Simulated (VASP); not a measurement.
Write the native input for VASP 6.6.1 that does the following.

```
Task                   : single point
Functional             : PBE
Potentials or basis    : VASP PAW PBE potentials, release 64 (Zr_sv, O)
Cutoff                 : 520 eV
k mesh                 : 8 × 8 × 8
Occupations            : fermi-dirac, width 0.02 eV
Spin                   : no spin polarisation
Dipole correction      : no
Further INCAR settings : ALGO = Fast; EDIFF = 1e-06; NBANDS = 19
```

The structure of ZrO2 lies in POSCAR:

```
ZrO2
1.0
    0.1369833325      2.5926319438      2.5926319438
    2.5926319438      0.1369833325      2.5926319438
    2.5926319438      2.5926319438      0.1369833325
Zr O
1 2
Direct
    0.0000000000      0.0000000000      0.0000000000
    0.2469862576      0.2469862576      0.2469862576
    0.7530137424      0.7530137424      0.7530137424
```

The cell was built by a generator and needn't be a form met in nature.

The cell isn't the ideal one: epitaxial_111 strain -3.5%.

These files were run (other wordings do the same):

INCAR

```
SYSTEM = ZrO2
ALGO = Fast ; EDIFF = 1E-6
ENCUT = 520 ; GGA = PE
ISIF = 2 ; ISMEAR = -1
LASPH = .TRUE. ; LCHARG = .FALSE.
LREAL = .FALSE. ; LWAVE = .FALSE.
NBANDS = 19 ; NELM = 100
PREC = Accurate ; SIGMA = 0.02
```

KPOINTS

```
k-points
0
G
  8 8 8
  0 0 0
```

Potentials or basis: VASP PAW PBE potentials, release 64 (Zr_sv, O).

The run is started by

```sh
$ cat potpaw_PBE.64/Zr_sv/POTCAR potpaw_PBE.64/O/POTCAR > POTCAR
$ mpirun -np 1 vasp_std > vasp.out
```

Results of the run:

```
Pressure               : 12.1 GPa
Largest force          : 0.053 eV/Å
Band gap on the k mesh : 3.46 eV, indirect (least direct gap 3.87 eV)
```

It took 31 s on 1 thread of AMD EPYC 9R45 96-Core Processor (Zen 5), with other jobs on the host, peak memory 0.14 GiB.
